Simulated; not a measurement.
Input and command of a calculation (plane waves; scalar-relativistic PAW potentials unless the input names others):

```yaml
crystal:
  lattice:
    - [5.7854028444, 0.0, 0.0]
    - [0.0, 5.7854028444, 0.0]
    - [0.0, 0.0, 5.7854028444]
  atoms:
    - { symbol: Cs, position: [0.0, 0.0, 0.0] }
    - { symbol: V, position: [0.5, 0.5, 0.5], spin: 2.93 }
    - { symbol: I, position: [0.0, 0.5, 0.5] }
    - { symbol: I, position: [0.5, 0.0, 0.5] }
    - { symbol: I, position: [0.5, 0.5, 0.0] }
basis:
  ecutwfc: 500
kpoints:
  mp_grid: { grid: [6, 6, 6] }
hamiltonian:
  xc: r2scan
scf:
  occupations: { method: fermi_dirac, width: 0.3 }
  n_extra_bands: 0
  max_iter: 75
output:
  forces: true
  eigenvalues: true
  stress: true
magnetization:
  spin_polarized: true
```

```bash
dft run input.yaml --threads 1 --pin off --max-ram 2560MiB --backend cpu --events-out ev --progress --plain --runs-dir out
```

Question: Will this input run?

Answer: The program refuses it, because of too few bands (scf.n_extra_bands: not typed → 0). Also changed, but not at fault: scf.occupations: {"method": "gaussian", "width": 0.02} → {"method": "fermi_dirac", "width": 0.3}. With the sound run's settings it is accepted.

Abridged log:
```
Error: inconsistent input (scf.n_extra_bands): n_bands = 37 cannot host the net starting moment |Σ_I m_I| = 2.9300 μB: with N_el = 73 the majority spin channel must hold (N_el + |M|)/2 = 37.9650 electrons at no more than one per band — at least 38 bands (37 bands cap the reachable moment at 2·n_bands − N_el = 1.0000 μB); raise scf.n_extra_bands until at least 38 bands are solved (omitted, it auto-derives to 51)
```

Cost: 1 run of about 0.011 core-minutes, on Intel Xeon Processor @ 2.50GHz (Skylake/Cascade Lake) (shared hosts).